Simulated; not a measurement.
Set up this calculation, as the native input.

* Task: single point
* Functional: r2SCANh
* Potentials or basis: built-in PAW
* Cutoff: 500 eV (not typed: the program's choice for these potentials)
* k mesh: 5 × 5 × 3
* Occupations: fermi-dirac, width 0.05 eV
* Spin: no spin polarisation

TiP:

```
Ti P
1.0
     2.15385   -1.92905    0.00000
     2.15385    1.92905    0.00000
    -1.97811    0.00000    4.25611
Ti P
1 1
Direct
  0.00000 0.00000 0.00000
  0.00000 0.00000 0.50000
```

The cell was built by a generator and needn't be a form met in nature.

The input as run:

input

```
crystal:
  lattice:
    - [2.15384681, -1.92905114, 0.0]
    - [2.15384681, 1.92905114, 0.0]
    - [-1.97811499, 0.0, 4.25610981]
  atoms:
    - { symbol: Ti, position: [0.0, 0.0, 0.0] }
    - { symbol: P, position: [0.0, 0.0, 0.5] }
hamiltonian:
  xc: r2scanh
  pseudopotentials: { kind: paw }
kpoints:
  mp_grid: { grid: [5, 5, 3] }
scf:
  occupations: { method: fermi_dirac, width: 0.05 }
output:
  forces: true
  stress: true
  eigenvalues: true
```

It gave:

| Item | Value |
| --- | --- |
| Pressure | -4.3 GPa |
| Band gap on the k mesh | none (metal or under the smearing width) |

Caveat: the k mesh is coarse (spacing up to 0.49 Å⁻¹), so the values aren't converged, least of all with exact exchange; the PAW data sets come from PBE, with cores solved anew for the run's functional, which leaves a small shift of forces and pressure; the thresholds are loose for stress.

It took 12 s on 1 × NVIDIA H100 80GB HBM3 with 2 threads of AMD EPYC 7R13 Processor (Zen 3), on a shared host, peak memory 1.7 GiB.
